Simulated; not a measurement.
A generator proposed this cell of ZrAl3N4.

```yaml
crystal:
  lattice:
    - [3.27615, 0.00000, 0.00000]
    - [-1.63808, 2.83723, 0.00000]
    - [0.00000, 0.00000, 11.28664]
  atoms:
    - { symbol: Zr, position: [0.33333, 0.66667, 0.00000] }
    - { symbol: Al, position: [0.33333, 0.66667, 0.50000] }
    - { symbol: Al, position: [0.66667, 0.33333, 0.25000] }
    - { symbol: Al, position: [0.66667, 0.33333, 0.75000] }
    - { symbol: N, position: [0.00000, 0.00000, 0.87500] }
    - { symbol: N, position: [0.00000, 0.00000, 0.37500] }
    - { symbol: N, position: [0.00000, 0.00000, 0.12500] }
    - { symbol: N, position: [0.00000, 0.00000, 0.62500] }
```

Level of theory: DFT PBE, scalar-relativistic, plane waves, PAW. Cutoff 420 eV; k points 6×6×2 on the computed 8-atom cell (Γ-centred); Gaussian smearing, width 0.10 eV; no spin polarisation.

The zero of energy is the elements' standard structures at the same level (N₂ as a molecule); no fitted shifts are applied.

**Question.** Estimate its pressure, forces and energy as it stands.

**Answer.** The pressure is -32.2 GPa (the mean over three directions, positive in compression), the largest force is 0.60 eV/Å, and the energy is −0.34 eV/atom against the elements. The shortest distance is 2.36 Å.

**Question.** Is it a good guess?

**Answer.** A rough one: relaxing gains about 0.46 eV/atom (the start's value is from the coarse mesh, so the gain is rough) in 15 ionic steps and ends at −0.80 eV/atom on the finer mesh. The symmetry stays P-6m2 (No. 187). The volume per atom shrinks by 25.2 %, from 13.1 to 9.8 Å³. The shortest distance goes from 2.36 Å (Al–N and Zr–N) to 2.09 Å (Al–N). Conventional cell: a = 2.944 Å, c = 10.460 Å. Around Zr lie 6 N at 2.25 Å, 6 Zr at 2.94 Å and 6 Al at 3.18 Å; around Al on a site of symmetry -6m2 lie 6 N at 2.12 Å; around N on its first site lie 3 Al at 2.09 Å, 3 Zr at 2.25 Å and 1 N at 2.49 Å; 2 more sites not described.

The last run used a 12×12×4 mesh (in the run's order of axes) for its 8-atom cell and Gaussian smearing of 0.10 eV. The relaxation can't lower the symmetry of the start, and the grade says only how near the guess is to its own end. A structure relaxed within its symmetry needn't be a true minimum. Another cell of ZrAl3N4 relaxed alike, in P-4m2, lies 0.37 eV/atom lower, so this cell isn't the stable form at this level.

Wall-clock times with 8 atoms in the input, where recorded: PBE single point (2 runs), 7.9 to 30 s each; PBE cell relaxation (3 runs), 74 s to 6 min each. They ran on one thread of Intel Xeon at 2.5 GHz (Skylake/Cascade Lake). Launch command: `dft run input.yaml --threads 1 --pin off --max-ram 2560MiB --backend cpu --events-out ev --progress --plain --runs-dir out`. This isn't a like-for-like benchmark. The hosts were shared, and the program was a development build.
